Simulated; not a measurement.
System: CeGa2Pd2, a cell derived from the structure in space group 129 by a strain and random displacements, 10 atoms in the cell.

```
Ce Ga Pd
1.0
     4.42521    0.00159   -0.06173
     0.00159    4.32713   -0.01124
    -0.14109   -0.02570    9.97749
Ce Ga Pd
2 4 4
Cartesian
  3.6837 3.5157 3.0302
  1.4252 1.3547 8.1007
  3.6975 1.4507 5.4795
  1.4691 3.4892 5.6080
  3.6035 3.5429 9.3040
  1.4852 1.4041 1.8171
  3.7768 1.3652 0.5724
  1.4776 3.5142 0.6909
  3.6153 3.4726 6.7749
  1.5236 1.3345 4.2850
```

Code and potentials: all-electron LAPW, inner shells by Dirac's equation. Settings: k-mesh 3×3×1 Γ-centred; Fermi–Dirac smearing of 0.15 eV; no spin polarisation; no spin–orbit coupling.

Plain PBE gives:

```yaml
Pressure: 2.99 GPa
```

| atom | Fx (eV/Å) | Fy (eV/Å) | Fz (eV/Å) |
| --- | --- | --- | --- |
| Ce1 | 0.052 | 0.190 | 0.378 |
| Ce2 | -0.028 | -0.026 | -0.346 |
| Ga3 | 0.364 | -1.019 | -0.092 |
| Ga4 | -0.590 | 0.221 | -0.143 |
| Ga5 | -0.277 | -0.315 | -0.368 |
| Ga6 | 0.578 | -0.522 | 0.606 |
| Pd7 | -0.571 | 0.265 | -0.096 |
| Pd8 | 0.317 | 0.444 | -0.671 |
| Pd9 | 0.520 | 0.905 | 0.667 |
| Pd10 | -0.365 | -0.143 | 0.066 |

(1) What changes under r²SCAN?

Answers

(1) The pressure goes down by 2.99 GPa to 0.00 GPa; the forces move by 88 meV/Å (rms):

| atom | Fx (eV/Å) | Fy (eV/Å) | Fz (eV/Å) |
| --- | --- | --- | --- |
| Ce1 | 0.045 | 0.195 | 0.420 |
| Ce2 | -0.024 | -0.018 | -0.391 |
| Ga3 | 0.343 | -0.962 | -0.076 |
| Ga4 | -0.562 | 0.200 | -0.151 |
| Ga5 | -0.240 | -0.305 | -0.232 |
| Ga6 | 0.533 | -0.508 | 0.483 |
| Pd7 | -0.512 | 0.253 | -0.116 |
| Pd8 | 0.274 | 0.417 | -0.647 |
| Pd9 | 0.486 | 0.854 | 0.558 |
| Pd10 | -0.342 | -0.126 | 0.153 |

The k-mesh is coarse, so these values belong to this mesh and can lie far from the converged ones. The open f shell is treated without spin here, so this is a model state and not the ground state. With an open f shell the self-consistent state may not be the lowest one.
